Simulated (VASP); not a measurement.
The system is NdN.

```
Nd N
1.0
     0.00000    2.56600    2.56600
     2.56600    0.00000    2.56600
     2.56600    2.56600    0.00000
Nd N
1 1
Cartesian
  2.5660 2.5660 2.5660
  0.0000 0.0000 0.0000
```

The cell comes from a database or a generator and needn't be the stable form of this composition.

Base run:

```yaml
Program: VASP 6.6.1
Functional: PBEsol
Potentials_or_basis: VASP PAW PBE potentials, release 64 (Nd, N)
Cutoff: 520 eV
k_mesh: 6 × 6 × 6
Occupations: gaussian, width 0.05 eV
Spin: collinear spin, twin_end start
Starting_moments: "[3.15, -0.24] μB"
Fixed_moment: 2.7 μB
Hubbard_terms: Nd f U = 5.0 eV, J = 0.7 eV
```

Its results: pressure -4.7 GPa; site moments Nd +2.78; N -0.16 μB.

The run is repeated on the same cell with these changes: fixed moment from 2.7 μB to 2.25 μB; moments at the start from [3.15, -0.24] to [3.04, -0.43]. What comes out?

Pressure -5.6 GPa; site moments Nd +2.65; N -0.27 μB.

Caveats: the magnetic or orbital state may not be the lowest; the PAW data sets were made with another functional, which shifts forces and pressure a little; the total moment is fixed, so each spin has its own Fermi level.

Of two timed runs behind this (PBEsol+U single point; inputs of 2 atoms), the shorter took 42 s of wall time and the longer 43 s, on one MPI rank of AMD EPYC 9R45 (Zen 5). Launch command: `mpirun -np 1 vasp_std > vasp.out`. The hosts were shared, so the times are rough.
